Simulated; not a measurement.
A plane-wave DFT run (scalar-relativistic PAW potentials unless the input names others): input and command.

```yaml
crystal:
  lattice:
    - [3.3158, 0.0, 0.0]
    - [0.0, 3.3158, 0.0]
    - [0.0, 0.0, 3.3158]
  atoms:
    - { symbol: INx, position: [0.0, 0.0, 0.0] }
    - { symbol: F, position: [0.5, 0.5, 0.5] }
basis:
  ecutwfc: 420
kpoints:
  mp_grid: { grid: [12, 12, 12] }
hamiltonian:
  xc: pbe
scf:
  occupations: { method: fermi_dirac, width: 0.15 }
  max_iter: 80
output:
  forces: true
  eigenvalues: true
  stress: true
```

```bash
dft run input.yaml --threads 1 --pin off --max-ram 1228MiB --backend cpu --events-out ev --progress --plain --runs-dir out
```

**Question.** What will the program do with this input?

**Answer.** The program refuses it, because of an unknown element (crystal.atoms[0].symbol: "In" → "INx"). With the sound run's settings it is accepted.

Abridged log:
```
Error: YAML parse error: error: line 7 column 17: `INx` is not an element symbol (H … Og, case-exact)
 --> <input>:7:17
  |
5 |     - [0.0, 0.0, 3.3158]
6 |   atoms:
7 |     - { symbol: INx, position: [0.0, 0.0, 0.0] }
  |                 ^ `INx` is not an element symbol (H … Og, case-exact)
8 |     - { symbol: F, position: [0.5, 0.5, 0.5] }
9 | basis:
  |
```